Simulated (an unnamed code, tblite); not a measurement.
## A script for Cu$_{2}$O (GFN1-xTB)

These are simulated results from tblite 0.8.0, not measurements. The cell was built from a prototype and was relaxed with r2SCAN in plane waves (unnamed code). Not every such cell is a known phase. All runs are without spin polarisation.

The symmetry is Fm-3m (No. 225, cubic); conventional cell a = 5.093 Å, 11.01 Å³ an atom. Around O lie 8 Cu at 2.21 Å; around Cu lie 4 O at 2.21 Å.

tblite solves periodic systems at the zone centre alone, so the script builds a cluster of 2×2×2 conventional cells (96 atoms), which folds in a coarse mesh of k points.

Input script:

```python
import json
from ase import Atoms
from ase.build import make_supercell
from ase.units import Bohr, GPa, Hartree
from tblite.interface import Calculator

atoms = Atoms(['O', 'Cu', 'Cu'],
              cell=[[0.0, 2.54628293, 2.54628293], [2.54628293, 0.0, 2.54628293], [2.54628293, 2.54628293, 0.0]],
              scaled_positions=[[0.0, 0.0, 0.0], [0.25, 0.25, 0.25], [0.75, 0.75, 0.75]],
              pbc=True)
cluster = make_supercell(atoms, [[-2, 2, 2], [2, -2, 2], [2, 2, -2]])
calc = Calculator('GFN1-xTB', cluster.numbers, cluster.positions / Bohr, lattice=cluster.cell[:] / Bohr, periodic=cluster.pbc)
calc.set('temperature', 0.02 / Hartree)
calc.set('max-iter', 150)
res = calc.singlepoint()
levels = res.get('orbital-energies') * Hartree
nv = round(res.get('orbital-occupations').sum() / 2)
cells = len(cluster) // len(atoms)
out = {'energy_per_cell': res.get('energy') * Hartree / cells, 'homo': levels[nv - 1], 'lumo': levels[nv],
       'stress': (-res.get('virial') * Hartree / cluster.get_volume() / GPa).tolist(), 'charges': res.get('charges')[:len(atoms)].tolist(), 'electrons': 2 * nv / cells}
json.dump(out, open('results.json', 'w'))
for key, value in out.items():
    print(key, value)
```

Command: `python run.py`.

The log:

```
------------------------------------------------------------
  cycle        total energy    energy error   density error
------------------------------------------------------------
      1     -436.6731519237  -4.3595578E+02   1.1610304E+00
      2     -441.9719869262  -5.2988350E+00   6.0899473E-01
      3     -441.8023939835   1.6959294E-01   2.7973270E-01
      4     -442.2972430728  -4.9484909E-01   2.8104045E-02
      5     -442.3213687999  -2.4125727E-02   1.2180188E-02
      6     -442.3275055383  -6.1367385E-03   1.5677210E-03
      7     -442.3275682312  -6.2692890E-05   8.0993314E-04
      8     -442.3276320938  -6.3862558E-05   8.3245038E-05
      9     -442.3276322957  -2.0195063E-07   4.1538308E-05
     10     -442.3276323439  -4.8163940E-08   2.0892163E-05
     11     -442.3276323596  -1.5724595E-08   2.7432904E-06
------------------------------------------------------------

energy_per_cell -376.1358735431809
homo -10.284639862756567
lumo -10.284639862756565
stress [[10.372106824254404, 1.402000701807172e-06, 1.4020006876319045e-06], [1.4020007017386214e-06, 10.372106824253866, 1.4020012191418276e-06], [1.4020006876618797e-06, 1.4020012191678361e-06, 10.37210682425452]]
charges [-0.5618098829388376, 0.2809085591916539, 0.28090403825452437]
electrons 28.0
```

The cycle table is in hartree for the whole cluster, and the lines after it are in eV (the energy for one cell). The printed stress is in GPa and positive in compression, and the pressure is its mean diagonal.

GFN1-xTB gives no gap at the points read. On the same cell, plane-wave PBE (unnamed code, 8×8×8 k points and the special points) gives no gap (an overlap of 0.17 eV at the points read) and r2SCAN no gap (an overlap of 0.13 eV at the points read); on shared hosts these took about 3.5 and 9.3 core-seconds on the 3-atom cell.

The same script was run on cells scaled at fixed shape and fractional coordinates:

```
volume (Å³/atom)  energy (meV/atom)  pressure (GPa, positive in compression)  gap (eV)
            9.69              186.9                                    38.02      0.00
           10.35               65.3                                    21.93      0.00
           11.01                0.0                                    10.37      0.00
           11.67              -24.5                                     1.95      0.00
           12.33              -19.0                                    -4.28      0.00
```

A Birch-Murnaghan fit puts the minimum at 11.85 Å³/atom, 7.7 % above the given cell, with a bulk modulus of 118 GPa at fixed shape.

xTB was fitted mostly to molecules, and a small cluster samples few k points, so gaps, pressures and kinks along a curve can be far from a solid's.
